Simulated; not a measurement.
Structures of YW₃: which is lowest?

Plane-wave DFT with scalar-relativistic PAW potentials, cutoff 420 eV, Γ-centred meshes chosen by cell and gap, Gaussian smearing with energies taken to zero width. Every cell was relaxed (cell and atoms) in a run of its own, within the symmetry of its start. Functional: PBE.

Relaxed structures (starts from databases or built by putting these elements on another compound's sites):
A. Fm-3m, 4 atoms in the computed cell, a = 6.604 Å; sites (symmetry × multiplicity) Y m-3m × 4, W -43m × 8 + m-3m × 4; start: built
B. P4/mmm, 4 atoms in the computed cell, a = 4.764 Å, c = 3.187 Å; sites (symmetry × multiplicity) Y 4/mmm × 1, W 4/mmm × 1 + mmm. × 2; start: built
C. Pm-3m, 4 atoms in the computed cell, a = 4.221 Å; sites (symmetry × multiplicity) Y m-3m × 1, W 4/mm.m × 3; start: built

Question: Rank them by energy. Could pressure change the order?

Answer:
| structure | group | E − E(lowest) (meV/atom) | V (Å³/atom) | gap on mesh (eV) |
| --- | --- | --- | --- | --- |
| A | Fm-3m | 0.0 | 18.00 | 0.00 |
| B | P4/mmm | 96 | 18.09 | 0.00 |
| C | Pm-3m | 428 | 18.79 | 0.00 |

A is lowest, 96 meV/atom under B. The lowest is also the densest of these, so pressure wouldn't bring one of the others in at first order. Other structures may lie lower than all of these, and vibrations aren't counted.

Spin-orbit coupling is left out, which matters for the bands of heavy elements.

Cost: 3 timed runs behind this (PBE cell relaxation; inputs of 4 atoms) took 30 to 61 s of wall time each, on one thread of Arm Neoverse V2. Launch command: `dft run input.yaml --threads 1 --pin off --max-ram 2560MiB --backend cpu --events-out ev --progress --plain --runs-dir out`. The hosts were shared, so the times are rough. The program was a development build.
